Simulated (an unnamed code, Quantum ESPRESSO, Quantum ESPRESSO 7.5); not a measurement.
## Li(110), 5 layers, one monolayer of Mg on longbridge sites: vacuum level and surface dipole

Aim: the work function of each face of Li(110), 5 layers, one monolayer of Mg on longbridge sites, and how it moves with functional, pseudopotentials and boundary condition.

Method: plane-wave DFT, PBE, GBRV ultrasoft pseudopotentials (geometry and cross-check by the unnamed code with PAW datasets; geometry under PBE), in Quantum ESPRESSO 7.5.

**1. Starting point**

The cell holds 6 atoms: 5 Li and 1 Mg. Its edges and angles: a = 3.022 Å, b = 3.022 Å, c = 28.871 Å, α = 90.0°, β = 90.0°, γ = 70.5°. It derives from Li. Vacuum lies along c.

**2. Relaxation with the unnamed code**

The geometry comes first, from a plane-wave PAW code, so that the later runs on this slab share one structure.

input.yaml

```yaml
crystal:
  lattice:
    - [2.4678026663, -1.745, 0.0]
    - [2.4678026663, 1.745, 0.0]
    - [0.0, 0.0, 28.8712106654]
  atoms:
    - { symbol: Li, position: [0.0, 0.0, 0.2874836146] }
    - { symbol: Li, position: [0.5, 0.5, 0.3729598593] }
    - { symbol: Li, position: [0.0, 0.0, 0.4584361039] }
    - { symbol: Li, position: [0.5, 0.5, 0.5439123486] }
    - { symbol: Li, position: [0.0, 0.0, 0.6293885932] }
    - { symbol: Mg, position: [0.5, 0.5, 0.7002969989] }
kpoints:
  mp_grid: { grid: [8, 8, 1] }
hamiltonian:
  xc: pbe
scf:
  occupations: { method: fermi_dirac, width: 0.1 }
  convergence: { dr2_threshold: 1.0e-08 }
efield:
  axis: 3
  dipole_correction: true
  ramp_position: 0.97
  ramp_width: 0.04
relax:
  f_tol: 0.01
  constraints: [{ sites: [0, 1, 2] }]
output:
  write_potential: true
  write_density: true
  volumetric_format: npy
```

On the command line:

```console
$ dft run input.yaml --threads 2 --pin off --max-ram 4096MiB --backend cpu --events-out ev --progress --plain --runs-dir out
```

Numbers of over 12 decimals in the logs are rounded to 6 here.

Output:

```text
Engine: dft, aarch64-unknown-linux-gnu
Pseudopotentials: kind: paw
Pseudopotential: Li, paw, valence charge 3, recommended cutoff 420 eV (normal), Li.paw
Pseudopotential: Mg, paw, valence charge 10, recommended cutoff 420 eV (normal), Mg.paw
Functional definition: PBE
  parameter kappa = 0.804
  parameter beta = 0.066725
  exchange = pbe_x(kappa = kappa, mu = beta*pi^2/3)
  correlation = pbe_c(beta = beta)
Crystal: 6 atoms, lattice volume = 248.657 Å³
Basis set: ecut = 420 eV, 4797 PW (Γ), exchange–correlation on 48×48×400 points (8 copies of the dense FFT grid, shifted against one another)
Bands: 19, of which v1, the nominal top of the filled ones, is band 13 counted from 1 (12 counted from 0)
Symmetry: 4 space group operations
Space group: Cmm2 (ITA 35), of the structure as read, at distance tolerance 6.3e-5 Å
k-points: 21 of 64
Non-local potential: Li, projectors of the file, l = 0: 3, l = 1: 2, l = 2: 1
Non-local potential: Mg, projectors of the file, l = 0: 3, l = 1: 2, l = 2: 1
PAW form: soft (Blöchl's): semilocal exchange-correlation on the pseudo side does not see the compensation charge
PAW one-centre angular grid: Li, 110 points (default); XC on 64 Gauss nodes
PAW one-centre angular grid: Mg, 110 points (default); XC on 64 Gauss nodes
Initial density: superposition of atomic densities (neutral atoms: chi_scale 0, normalization atom), corrected by the library's trained network
Initial wavefunctions: pseudopotential atomic-orbital guess
Functional: x = pbe(κ = 0.804, μ = 0.219515), c = pbe(β = 0.066725)
SCF iter   1: F=—  HF=-2946.645647 eV  |F-HF|=—  |Δ(HF+E_count)|=         —  Δρ=1.58e-3  dr2=5.52e-1  ethr=1.77e-3  p=0.004 e·Å  D=2.65e-3 V/Å  ΔV_dip=-0.08 eV  dr2_dipole=4.36e-1  V_vac-E_F(+/−)=3.20/3.28 eV  ⟨swp⟩=8.3  Hψ=2439  notcnv=0
efield: sawtooth ramp at fractional position 0.9700 (set: `efield.ramp_position`, or a place that a band, a saddle search or an elastic batch's reference lends), width 0.0400; the density the first Hamiltonian is built on has a dipole p = 0.004 e·Å; the dipole correction subtracts the counter field D = 2.65e-3 V/Å, which shifts the + side's vacuum level by -0.08 eV against the − side's; the planar-averaged density in the ramp window peaks in size at 3.1e-5 e/Å³
preconditioner: auto → LDOS  [metal: Δε(μ)=0.096 eV  Ē_g=4.094 eV  σ=0.100 eV  W_gap=0.23  n_scr=16 (ndim 8)  ℏωp=6.2 eV  f_vac=0.430  D(μ)=2.96/eV (n_scr^D=12)  β→1.0]
SCF iter   2: F=—  HF=-2946.629969 eV  |F-HF|=—  |Δ(HF+E_count)|=   1.57e-2  Δρ=4.41e-4  dr2=2.18e-3  ethr=1.77e-3  p=-0.016 e·Å  D=-1.16e-2 V/Å  ΔV_dip=0.34 eV  dr2_dipole=7.14e-5  V_vac-E_F(+/−)=3.60/3.27 eV  ⟨swp⟩=1.4  Hψ=585  notcnv=0
SCF iter   3: F=—  HF=-2946.630126 eV  |F-HF|=—  |Δ(HF+E_count)|=   1.58e-4  Δρ=1.85e-4  dr2=1.82e-4  ethr=8.73e-6  p=-0.017 e·Å  D=-1.26e-2 V/Å  ΔV_dip=0.36 eV  dr2_dipole=8.13e-5  V_vac-E_F(+/−)=3.64/3.28 eV  ⟨swp⟩=2.1  Hψ=610  notcnv=0
SCF iter   4: F=—  HF=-2946.630101 eV  |F-HF|=—  |Δ(HF+E_count)|=   2.53e-5  Δρ=4.80e-5  dr2=1.17e-5  ethr=7.28e-7  p=-0.018 e·Å  D=-1.29e-2 V/Å  ΔV_dip=0.37 eV  dr2_dipole=1.30e-6  V_vac-E_F(+/−)=3.66/3.29 eV  ⟨swp⟩=2.0  Hψ=629  notcnv=0
SCF iter   5: F=—  HF=-2946.630128 eV  |F-HF|=—  |Δ(HF+E_count)|=   2.72e-5  Δρ=1.09e-5  dr2=1.37e-6  ethr=4.66e-8  p=-0.018 e·Å  D=-1.30e-2 V/Å  ΔV_dip=0.38 eV  dr2_dipole=4.39e-8  V_vac-E_F(+/−)=3.67/3.29 eV  ⟨swp⟩=2.0  Hψ=659  notcnv=0
SCF iter   6: F=—  HF=-2946.630107 eV  |F-HF|=—  |Δ(HF+E_count)|=   2.14e-5  Δρ=4.30e-6  dr2=1.51e-7  ethr=5.49e-9  p=-0.018 e·Å  D=-1.31e-2 V/Å  ΔV_dip=0.38 eV  dr2_dipole=9.31e-9  V_vac-E_F(+/−)=3.67/3.29 eV  ⟨swp⟩=2.3  Hψ=557  notcnv=0
SCF iter   7: F=-2946.630107 eV  HF=-2946.630107 eV  |F-HF|=3.52e-9  |Δ(HF+E_count)|=   3.21e-8  Δρ=1.08e-6  dr2=5.78e-9  ethr=4.00e-11  p=-0.018 e·Å  D=-1.31e-2 V/Å  ΔV_dip=0.38 eV  dr2_dipole=3.98e-11  V_vac-E_F(+/−)=3.67/3.29 eV  ⟨swp⟩=6.4  Hψ=2266  notcnv=0
SCF 1 converged in 7 iterations: F = -2946.630107 eV  dr2 = 5.78e-9
  greatest PAW one-centre occupation: 1.000 electrons in one spin orbital (limit 2), on the Mg atom at site 5 (counted from 0), in its partial waves of l = 0
relax step   1: F+E_penalty+E_count = -2946.63010677 eV  Δ(F+E_penalty+E_count) = +0.000e0 eV  max|allowed force component| = 5.550e-1 eV/Å  Δτ_max = 0.0000 Å  (7 SCF iters, accepted)
Initial density: handed on by an earlier stage of this run
Initial wavefunctions: those handed on with the density
iter 1 solved again at ethr=1.28e-3 eV; its pass at ethr=3.10e-3 eV (dr2=3.20e-1 eV) is discarded
SCF iter   1: F=—  HF=-2946.745612 eV  |F-HF|=—  |Δ(HF+E_count)|=         —  Δρ=3.11e-3  dr2=2.95e-1  ethr=1.28e-3  p=-0.018 e·Å  D=-1.31e-2 V/Å  ΔV_dip=0.38 eV  dr2_dipole=3.38e-3  V_vac-E_F(+/−)=3.69/3.31 eV  ⟨swp⟩=1.0  Hψ=2222  notcnv=0  defer=1
efield: sawtooth ramp at fractional position 0.9700 (set: `efield.ramp_position`, or a place that a band, a saddle search or an elastic batch's reference lends), width 0.0400; the density the first Hamiltonian is built on has a dipole p = -0.018 e·Å; the dipole correction subtracts the counter field D = -1.31e-2 V/Å, which shifts the + side's vacuum level by +0.38 eV against the − side's; the planar-averaged density in the ramp window peaks in size at 5.1e-7 e/Å³
preconditioner: auto → LDOS  [metal: Δε(μ)=0.043 eV  Ē_g=4.014 eV  σ=0.100 eV  W_gap=0.11  n_scr=16 (ndim 8)  ℏωp=6.2 eV  f_vac=0.421  D(μ)=2.86/eV (n_scr^D=12)  β→1.0]
SCF iter   2: F=—  HF=-2946.706243 eV  |F-HF|=—  |Δ(HF+E_count)|=   3.94e-2  Δρ=1.35e-3  dr2=1.23e-2  ethr=1.18e-3  p=-0.024 e·Å  D=-1.73e-2 V/Å  ΔV_dip=0.50 eV  dr2_dipole=6.48e-5  V_vac-E_F(+/−)=3.79/3.29 eV  ⟨swp⟩=2.3  Hψ=579  notcnv=0  defer=1
SCF iter   3: F=—  HF=-2946.707950 eV  |F-HF|=—  |Δ(HF+E_count)|=   1.71e-3  Δρ=2.39e-4  dr2=6.15e-4  ethr=4.92e-5  p=-0.022 e·Å  D=-1.60e-2 V/Å  ΔV_dip=0.46 eV  dr2_dipole=2.58e-4  V_vac-E_F(+/−)=3.76/3.30 eV  ⟨swp⟩=2.0  Hψ=682  notcnv=0  defer=1
SCF iter   4: F=—  HF=-2946.707987 eV  |F-HF|=—  |Δ(HF+E_count)|=   3.67e-5  Δρ=6.74e-5  dr2=1.80e-5  ethr=2.46e-6  p=-0.023 e·Å  D=-1.64e-2 V/Å  ΔV_dip=0.47 eV  dr2_dipole=9.38e-8  V_vac-E_F(+/−)=3.77/3.30 eV  ⟨swp⟩=1.5  Hψ=421  notcnv=0  defer=1
SCF iter   5: F=—  HF=-2946.708027 eV  |F-HF|=—  |Δ(HF+E_count)|=   3.99e-5  Δρ=1.79e-5  dr2=7.34e-7  ethr=7.22e-8  p=-0.022 e·Å  D=-1.64e-2 V/Å  ΔV_dip=0.47 eV  dr2_dipole=1.97e-8  V_vac-E_F(+/−)=3.77/3.30 eV  ⟨swp⟩=2.0  Hψ=536  notcnv=0  defer=1
[...]
preconditioner: auto → LDOS  [metal: Δε(μ)=0.046 eV  Ē_g=4.040 eV  σ=0.100 eV  W_gap=0.11  n_scr=16 (ndim 8)  ℏωp=6.2 eV  f_vac=0.420  D(μ)=2.78/eV (n_scr^D=12)  β→1.0]
SCF iter   2: F=—  HF=-2946.710521 eV  |F-HF|=—  |Δ(HF+E_count)|=   1.84e-3  Δρ=2.58e-4  dr2=2.41e-3  ethr=8.39e-5  p=-0.022 e·Å  D=-1.62e-2 V/Å  ΔV_dip=0.47 eV  dr2_dipole=1.02e-3  V_vac-E_F(+/−)=3.77/3.31 eV  ⟨swp⟩=1.2  Hψ=572  notcnv=0  defer=1
SCF iter   3: F=—  HF=-2946.710580 eV  |F-HF|=—  |Δ(HF+E_count)|=   5.89e-5  Δρ=5.18e-5  dr2=5.41e-5  ethr=9.62e-6  p=-0.023 e·Å  D=-1.65e-2 V/Å  ΔV_dip=0.48 eV  dr2_dipole=3.04e-5  V_vac-E_F(+/−)=3.77/3.30 eV  ⟨swp⟩=1.0  Hψ=399  notcnv=0  defer=1
SCF iter   4: F=—  HF=-2946.710600 eV  |F-HF|=—  |Δ(HF+E_count)|=   2.00e-5  Δρ=1.31e-5  dr2=7.36e-6  ethr=2.16e-7  p=-0.023 e·Å  D=-1.66e-2 V/Å  ΔV_dip=0.48 eV  dr2_dipole=4.07e-6  V_vac-E_F(+/−)=3.78/3.30 eV  ⟨swp⟩=1.7  Hψ=419  notcnv=0  defer=1
SCF iter   5: F=—  HF=-2946.710578 eV  |F-HF|=—  |Δ(HF+E_count)|=   2.19e-5  Δρ=4.11e-6  dr2=7.20e-7  ethr=2.94e-8  p=-0.023 e·Å  D=-1.65e-2 V/Å  ΔV_dip=0.48 eV  dr2_dipole=4.59e-7  V_vac-E_F(+/−)=3.78/3.30 eV  ⟨swp⟩=1.1  Hψ=401  notcnv=0  defer=1
SCF iter   6: F=—  HF=-2946.710578 eV  |F-HF|=—  |Δ(HF+E_count)|=   1.28e-8  Δρ=3.43e-6  dr2=2.62e-8  ethr=2.88e-9  p=-0.023 e·Å  D=-1.65e-2 V/Å  ΔV_dip=0.48 eV  dr2_dipole=6.83e-9  V_vac-E_F(+/−)=3.77/3.30 eV  ⟨swp⟩=1.8  Hψ=460  notcnv=0  defer=1
SCF iter   7: F=-2946.710578 eV  HF=-2946.710578 eV  |F-HF|=1.44e-9  |Δ(HF+E_count)|=   1.10e-8  Δρ=5.50e-7  dr2=1.34e-9  ethr=4.00e-11  p=-0.023 e·Å  D=-1.65e-2 V/Å  ΔV_dip=0.48 eV  dr2_dipole=6.40e-10  V_vac-E_F(+/−)=3.77/3.30 eV  ⟨swp⟩=7.9  Hψ=2005  notcnv=0
SCF 3 converged in 7 iterations: F = -2946.710578 eV  dr2 = 1.34e-9
relax step   3: F+E_penalty+E_count = -2946.71057834 eV  Δ(F+E_penalty+E_count) = -2.574e-3 eV  max|allowed force component| = 7.779e-3 eV/Å  Δτ_max = 0.0515 Å  (7 SCF iters, accepted)
[...]
relax step   4: F+E_penalty+E_count = -2946.71069838 eV  Δ(F+E_penalty+E_count) = -1.200e-4 eV  max|allowed force component| = 2.833e-3 eV/Å  Δτ_max = 0.0194 Å  (7 SCF iters, accepted)
SCF iter   1: F=—  HF=-2946.710784 eV  |F-HF|=—  |Δ(HF+E_count)|=         —  Δρ=1.37e-4  dr2=1.40e-3  ethr=6.18e-5  p=-0.023 e·Å  D=-1.67e-2 V/Å  ΔV_dip=0.48 eV  dr2_dipole=3.33e-6  V_vac-E_F(+/−)=3.77/3.29 eV  ⟨swp⟩=2.9  Hψ=1016  notcnv=0  defer=1
efield: sawtooth ramp at fractional position 0.9700 (set: `efield.ramp_position`, or a place that a band, a saddle search or an elastic batch's reference lends), width 0.0400; the density the first Hamiltonian is built on has a dipole p = -0.023 e·Å; the dipole correction subtracts the counter field D = -1.67e-2 V/Å, which shifts the + side's vacuum level by +0.48 eV against the − side's; the planar-averaged density in the ramp window peaks in size at 4.8e-7 e/Å³
preconditioner: auto → LDOS  [metal: Δε(μ)=0.042 eV  Ē_g=4.033 eV  σ=0.100 eV  W_gap=0.10  n_scr=16 (ndim 8)  ℏωp=6.2 eV  f_vac=0.420  D(μ)=2.79/eV (n_scr^D=12)  β→1.0]
SCF iter   2: F=—  HF=-2946.710734 eV  |F-HF|=—  |Δ(HF+E_count)|=   4.99e-5  Δρ=3.96e-5  dr2=1.70e-4  ethr=5.60e-6  p=-0.023 e·Å  D=-1.67e-2 V/Å  ΔV_dip=0.48 eV  dr2_dipole=1.22e-4  V_vac-E_F(+/−)=3.78/3.30 eV  ⟨swp⟩=1.0  Hψ=567  notcnv=0  defer=1
SCF iter   3: F=—  HF=-2946.710734 eV  |F-HF|=—  |Δ(HF+E_count)|=   2.75e-8  Δρ=9.84e-6  dr2=1.23e-6  ethr=6.79e-7  p=-0.023 e·Å  D=-1.68e-2 V/Å  ΔV_dip=0.48 eV  dr2_dipole=2.48e-8  V_vac-E_F(+/−)=3.78/3.29 eV  ⟨swp⟩=1.0  Hψ=399  notcnv=0  defer=1
SCF iter   4: F=—  HF=-2946.710726 eV  |F-HF|=—  |Δ(HF+E_count)|=   8.10e-6  Δρ=2.93e-6  dr2=6.20e-8  ethr=4.91e-9  p=-0.023 e·Å  D=-1.68e-2 V/Å  ΔV_dip=0.48 eV  dr2_dipole=3.20e-8  V_vac-E_F(+/−)=3.78/3.29 eV  ⟨swp⟩=3.1  Hψ=710  notcnv=0  defer=1
SCF iter   5: F=-2946.710726 eV  HF=-2946.710726 eV  |F-HF|=1.01e-8  |Δ(HF+E_count)|=   2.41e-8  Δρ=1.70e-6  dr2=8.08e-9  ethr=4.00e-11  p=-0.023 e·Å  D=-1.68e-2 V/Å  ΔV_dip=0.48 eV  dr2_dipole=3.66e-9  V_vac-E_F(+/−)=3.78/3.29 eV  ⟨swp⟩=8.1  Hψ=2155  notcnv=0
SCF 5 converged in 5 iterations: F = -2946.710726 eV  dr2 = 8.08e-9
relax step   5: F+E_penalty+E_count = -2946.71072564 eV  Δ(F+E_penalty+E_count) = -2.726e-5 eV  max|allowed force component| = 8.555e-4 eV/Å  Δτ_max = 0.0147 Å  (5 SCF iters, accepted)
NSCF: frozen V_eff on 21 k-points
the band table was solved once a step of the walk had ended and its energy, with any forces and stress, was formed, with the checks that follow a solve (2854 applications of the Hamiltonian). They found nothing against the state; the energy, forces and stress were not computed again (output.eigenvalues in the input reference)
WARN: The output density's exchange-correlation potential varies sharply where the density is thin. Do not read a vacuum level from v_tot or v_xc, or from such a field of the output density. On a cell that repeats whose density bears no net charge and no dipole along the vacuum's axis use v_es (v_loc + v_h of the components); under efield.dipole_correction with no amplitude use v_es + v_field, which holds any externa [...]
SCF converged after 5 iterations
Free energy (F): -2946.710726 eV
Harris-Foulkes:  -2946.710726 eV  (|F-HF|=1.01e-8)
Internal energy: -2946.615924 eV  (E = F + TS)
E sigma→0 (E₀):  -2946.663325 eV
Entropy (-TS):   -0.094802 eV (-15.800 meV/atom)
Fermi energy:    -0.735811 eV
Dipole field:    D = -0.016703 V/Å  (p = -0.022953 e·Å, saw-weighted, corrected)
Work function:   Φ+ = 3.7770 eV   Φ− = 3.2948 eV
Levels:          The Fermi level and band energies are counted from a zero that moves with the ramp; work functions are not
--- Per-component energies (eV) ---
  E_band       = -905.562366
  E_kinetic    = 179.477662
  E_local      = -10035.172970  (includes V_loc(G=0)·N_el)
  E_nonlocal   = -70.370110
  E_hartree    = 4605.730959
  E_xc         = -77.656184
  E_vxc        = -99.993948  (∫ρ·V_xc dr)
  E_paw        = -397.711401  (= ΣΔE_a)
  E_vpaw       = -91.790679  (= ΣTr[D̂ρ^β])
  E_aug_tail   = 0.000057  (compensation charges beyond the density's cutoff)
  E_efield     = 0.000192  (sawtooth field / dipole correction)
  E_vefield    = 0.819243  (∫n·V_field dr)
  E_ewald      = 2849.085872
  E_smearing   = -0.094802  (= −TS)
  E_closure    = -0.000000  (closes the sum)
  Σ components = -2946.710726   (vs F -2946.710726, Δ=0.00e0)
--- Forces (eV/Å), atoms counted from 1 ---
  atom   1  Li     0.00000000     0.00000000     0.09193436
  atom   2  Li     0.00000000     0.00000000    -0.04968779
  atom   3  Li     0.00000000     0.00000000    -0.04279481
  atom   4  Li     0.00000000     0.00000000     0.00081602
  atom   5  Li     0.00000000     0.00000000    -0.00085547
  atom   6  Mg     0.00000000     0.00000000     0.00057671
  max |Σ_I F_I| component: 1.10e-5 eV/Å
--- Band table (eV; the first three rows and the last of 21) ---
  k-point 0: bands = [... 9 lower, -5.9541, -4.1084, -3.6593, -2.9179, -2.0388, -1.1651, -0.5399, 2.0834, ... 2 higher]
  k-point 1: bands = [... 9 lower, -5.6737, -3.8896, -3.4390, -2.6940, -1.8061, -0.9116, -0.2597, 2.2933, ... 2 higher]
  k-point 2: bands = [... 9 lower, -4.8408, -3.2334, -2.7828, -2.0361, -1.1344, -0.1818, 0.5725, 2.5867, ... 2 higher]
  k-point 20: bands = [... 9 lower, -0.8528, -0.2691, 0.3261, 0.5742, 1.2563, 2.3614, 2.4230, 2.6753, ... 2 higher]
--- Relaxed structure (5 steps of the walk, 5 accepted, 0 SCFs on fresh bases) ---
  F+E_penalty+E_count = -2946.71072564 eV   max|allowed force component| = 8.555e-4 eV/Å
  atoms:
    - { symbol: Li, position: [0.0, 0.0, 0.287484] }
    - { symbol: Li, position: [0.5, 0.5, 0.372960] }
    - { symbol: Li, position: [0.0, 0.0, 0.458436] }
    - { symbol: Li, position: [0.5, 0.5, 0.542553] }
    - { symbol: Li, position: [0.0, 0.0, 0.625495] }
    - { symbol: Mg, position: [0.5, 0.5, 0.708725] }
```

Run time: 20 s. Hardware: 2 threads of Arm Neoverse V2, shared host; peak memory 0.44 GiB; 36 s of CPU time.

The steps of the relaxation:

```tsv
step	energy less that of the first step (eV)	largest force component (eV/Å)
1	0.0000	0.5550
2	-0.0779	0.0881
3	-0.0805	0.0078
4	-0.0806	0.0028
5	-0.0806	0.0009
```

The atoms that moved most (Å):

```tsv
atom	dx	dy	dz	length
Mg6	0.000	0.000	0.243	0.243
Li5	0.000	0.000	-0.112	0.112
Li4	0.000	0.000	-0.039	0.039
```

The relaxed structure:

```xyz
6
Lattice="2.4678 -1.7450 0.0000 2.4678 1.7450 0.0000 0.0000 0.0000 28.8712" Properties=species:S:1:pos:R:3
Li    0.0000    0.0000    8.3000
Li    2.4678    0.0000   10.7678
Li    0.0000    0.0000   13.2356
Li    2.4678    0.0000   15.6642
Li    0.0000    0.0000   18.0588
Mg    2.4678    0.0000   20.4618
```

The relaxation lowers the energy by 13 meV an atom. Held were the atoms numbered 1, 2 and 3; the forces quoted are those on the free ones.

This step gave:

| Item | Value |
| --- | --- |
| free energy | -2946.7107 eV |
| energy at zero smearing | -2946.6633 eV |
| smearing term TS | 0.09480 eV |
| Fermi energy | -0.7358 eV |
| symmetry operations | 4 |
| work function of the upper face | 3.777 eV |
| work function of the lower face | 3.295 eV |
| dipole along the normal | -0.02295 e·Å |

[end of part 1 of 6]

[Logs are printed without paths, hosts, clocks, repeated set-up lines and the standing remarks that a program may print on its own settings, such as how far it seeks lower states.]

[Hosts, paths, dates, database ids (printed as entryN), source tags and the programs' standing remarks are cut or masked in the printed files.]

[Maps of the electrostatic potential energy from the unnamed code leave out the sawtooth potential of an applied field or a dipole correction, so their vacuum need not be flat; planar profiles and work functions include it.]
